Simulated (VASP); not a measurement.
Write the native input for VASP 6.6.1 that does the following.

* Task: single point
* Functional: PBE
* Potentials or basis: VASP PAW PBE potentials, release 64 (Ti_sv, O)
* Cutoff: 520 eV
* k mesh: 6 × 6 × 6
* Occupations: gaussian, width 0.1 eV
* Spin: collinear spin, typed start
* Starting moments: [1.0, 0.0] μB
* Dipole correction: no
* Further INCAR settings: ALGO = Normal; EDIFF = 1e-06; NBANDS = 20

The structure of TiO lies in POSCAR:

```
TiO
1.0
    3.0071258508      0.0000000000      0.0000000000
    0.0000000000      3.0071258508      0.0000000000
    0.0000000000      0.0000000000      3.6810356840
Ti O
1 1
Direct
    0.0000000000      0.0000000000      0.0000000000
    0.0000000000      0.0000000000      0.5000000000
```

The cell was built by a generator and needn't be a form met in nature.

The cell isn't the ideal one: random cell by space group and Wyckoff sites (P4/mmm, No. 123).

These files were run (other wordings do the same):

INCAR

```
PREC = Accurate
ENCUT = 520
EDIFF = 1E-6
ISMEAR = 0
SIGMA = 0.1
LREAL = F
LASPH = T
NELM = 150
ALGO = Normal
ISIF = 2
LWAVE = F
LCHARG = F
ISPIN = 2
MAGMOM = 1 0
LORBIT = 11
LMAXMIX = 4
GGA = PE
NBANDS = 20
```

KPOINTS

```
Automatic mesh
0
Gamma
  6 6 6
```

Potentials or basis: VASP PAW PBE potentials, release 64 (Ti_sv, O).

Launch:

```sh
$ cat potpaw_PBE.64/Ti_sv/POTCAR potpaw_PBE.64/O/POTCAR > POTCAR
$ mpirun -np 1 vasp_std > vasp.out
```

Results of the run:

| Property | Result |
| --- | --- |
| Pressure | 0.7 GPa |
| Band gap on the k mesh | none (metal or under the smearing width) |
| Net moment | 0.46 μB per cell |
| Site moments | Ti +0.36; O -0.01 μB |
| Valence electrons inside the program's atomic spheres | Ti 10.28; O 5.03 |

Caveat: semilocal functionals often make such compounds metallic where correlation or magnetic order opens a gap, which also shifts bond lengths.

Run time: 17 s on 1 thread of Intel(R) Xeon(R) 6975P-C (Granite Rapids) (shared host), peak memory 0.17 GiB.
